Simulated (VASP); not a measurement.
The system is ZrO2.

```
Zr O
1.0
     0.00000    2.65000    2.65000
     2.65000    0.00000    2.65000
     2.65000    2.65000    0.00000
Zr O
1 2
Cartesian
  0.0000 0.0000 0.0000
  1.3250 1.3250 1.3250
  3.9750 3.9750 3.9750
```

The cell was built by a generator and needn't be a form met in nature.

Program: VASP 6.6.1. Alike in all runs: task single point; no spin polarisation; cell as given; k mesh 6 × 6 × 6; cutoff (eV) 700; smearing gaussian 0.05 eV.

Q: Order these runs on this cell by their pressure, lowest first.
A. level PBE; potentials or basis VASP PAW PBE potentials, release 64 (Zr_sv, O)
B. level LDA; potentials or basis VASP PAW LDA potentials, release 64 (Zr_sv, O)
C. level PBEsol; potentials or basis VASP PAW PBE potentials, release 64 (Zr_sv, O)

A: B (-30.5 GPa), C (-26.0 GPa), A (-20.0 GPa).

Caveats: so large a pressure means that the cell lies far from this level's equilibrium, or that cutoff or potentials fall short (some runs); the pressure on the cell as given is tens of GPa (some runs); the potentials were made for another functional, which shifts forces and pressure (some runs).

Wall time of the runs with 3 atoms in the input: LDA single point, 28 s; PBE single point, 32 s; PBEsol single point, 34 s. They ran on one MPI rank of Intel Xeon Platinum 8488C (Sapphire Rapids). Launch command: `mpirun -np 1 vasp_std > vasp.out`. The times give a sense of scale, and aren't a controlled comparison. The hosts were shared, so the times are rough.
